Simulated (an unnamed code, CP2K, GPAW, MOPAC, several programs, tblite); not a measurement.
## What each method gives for Be4Te3Se (ordering on zincblende)

An ordered 8-atom cell of Be4Te3Se on the zincblende lattice (I-42m), relaxed with r2SCAN in the unnamed code, was computed with several methods. The symmetry is I-42m (No. 121, tetragonal); conventional cell a = 5.537 Å, c = 11.059 Å, 21.19 Å³ an atom. Se has 4 Be at 2.27 Å; Be has 1 Se at 2.27 Å and 3 Te at 2.43–2.46 Å; Te has 4 Be at 2.43 Å; Te has 4 Be at 2.46 Å. The calculation is spin-unpolarised, and the structure need not be a phase that has been made.

```
CELL_PARAMETERS angstrom
-2.76873 2.76873 5.52958
2.76873 -2.76873 5.52958
2.76873 2.76873 -5.52958
ATOMIC_POSITIONS crystal
Se 0.00000 0.00000 0.00000
Be 0.64462 0.64462 0.52882
Te 0.25000 0.75000 0.50000
Be 0.88420 0.35538 0.00000
Te 0.50000 0.50000 0.00000
Be 0.11580 0.11580 0.47118
Te 0.75000 0.25000 0.50000
Be 0.35538 0.88420 0.00000
```

Gaps and times are for a single point on this cell; volume and bulk modulus come from each method's own relaxation or energy curve at fixed shape, which is too stiff where a cell has free coordinates or axes. Times are rough, from shared hosts (Arm Neoverse V1), and each method has its own mesh and cell size. A double dagger marks a value from a curve with shape and coordinates held. A star marks a curve whose lowest point is an end point. PM6 (MOPAC), PM7 (MOPAC), GFN1-xTB (tblite), GFN2-xTB (tblite) treat a cluster of cells at its zone centre, which samples few k points: where these miss a band edge, the gap comes out too large for that reason alone. Gaps from k meshes are read at a limited set of points (mesh, symmetry points, PBE's band edges), so each method's own least gap may be somewhat smaller. xTB and the PM methods were fitted mostly to molecules, and can miss a solid's gap by electronvolts. Minimal bases can be far off for gaps. PBE/DZVP lies far from plane-wave PBE here, an effect of basis or sampling. GLLB-SC's gap includes the derivative discontinuity. d marks a direct gap, i an indirect one (no mark: not told apart), a dash a value that wasn't computed or didn't pass its checks.

```
                          method              kind  gap (eV)  own volume (Å³/atom)  bulk modulus (GPa)  atoms computed  processor time
                     PM7 (MOPAC)    semi-empirical      8.81                     –                   –              64
                     PM6 (MOPAC)    semi-empirical      5.58                     –                   –              64
               GFN1-xTB (tblite)     tight binding      3.67                20.37‡                 89‡              64
light PBE (260 eV, its own mesh)  light plane-wave    2.05 d                     –                   –               8           4.2 s
               GFN2-xTB (tblite)     tight binding      4.20               23.45*‡                   –              64
                  PBE/SZV (CP2K)       small basis    2.94 d                     –                   –               8
                             PBE         semilocal    2.06 d                 21.28                 60‡               8            34 s
                 PBE/DZVP (CP2K)       small basis    2.86 d                     –                   –               8
                          r2SCAN         semilocal    2.44 d                 21.19                 64‡               8            73 s
                  GLLB-SC (GPAW)   model potential      3.26                     –                   –               8
```

Against r2SCAN (2.44 eV) the nearest gap at the points sampled is that of PBE (-0.38 eV) and the farthest that of PM7 (MOPAC) (+6.37 eV). r2SCAN is only a yardstick of convenience: semilocal gaps usually lie below measured ones, which GLLB-SC and hybrids aim to mend.

Volumes against r2SCAN's: PBE +0.4 %.

No spin-orbit coupling is included; it can move band edges with weight on the heavy atoms by tenths of an eV.
